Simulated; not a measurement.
Level of theory: DFT PBE, scalar-relativistic, plane waves, PAW. All cells share a 420 eV cutoff and Γ-centred k meshes spaced at most about 0.3 Å⁻¹ (about 0.25 or finer for metals, 2π included). No spin polarisation.

These are static total energies at zero pressure.

Compare these two cells of MgCd2Te3, each relaxed at this level.

A.

```
Mg Cd Te
1.0
     4.31274    0.00000    0.00000
    -2.15637    3.73495    0.00000
     0.00000    0.00000   21.09390
Mg Cd Te
2 4 6
Direct
  0.00000 0.00000 0.16473
  0.00000 0.00000 0.83527
  0.00000 0.00000 0.50000
  0.00000 0.00000 0.00000
  0.00000 0.00000 0.32987
  0.00000 0.00000 0.67013
  0.33333 0.66667 0.08500
  0.33333 0.66667 0.41490
  0.33333 0.66667 0.75526
  0.66667 0.33333 0.24474
  0.66667 0.33333 0.58510
  0.66667 0.33333 0.91500
```

B.

```
Mg Cd Te
1.0
     4.65891    0.00000    0.00000
    -2.32945    4.03473    0.00000
     0.00000    0.00000   11.37883
Mg Cd Te
1 2 3
Direct
  0.33333 0.66667 0.66839
  0.00000 0.00000 0.99772
  0.66667 0.33333 0.33464
  0.00000 0.00000 0.74563
  0.33333 0.66667 0.42041
  0.66667 0.33333 0.08321
```

**Question.** Which would you expect to be lower, and how large is the difference?

**Answer.** B is lower, by 157 meV/atom. A has Mg and Cd ordered on nickel arsenide sites, space group P-3m1 (No. 164), 28.3 Å³/atom and no gap on its mesh; B has Mg and Cd ordered on zinc blende sites, space group P3m1 (No. 156), 35.6 Å³/atom and a gap of 0.99 eV. Counting Te atoms around Cd and Mg (those within 1.25 times the shortest such distance or 1.15 times the sum of covalent radii, 1.27 where that leaves under three), A has Mg 6, Cd 6 and B has Mg 4, Cd 4. The lower one is the more open, so pressure narrows the difference. Both come from invented guesses. Shaken at random and relaxed again, B came back.

These runs have no spin–orbit coupling, which can matter for Te. Kohn–Sham gaps at this level usually fall short of measured ones. The missing spin–orbit coupling can work the other way here. Cells without such a test can be saddle points.
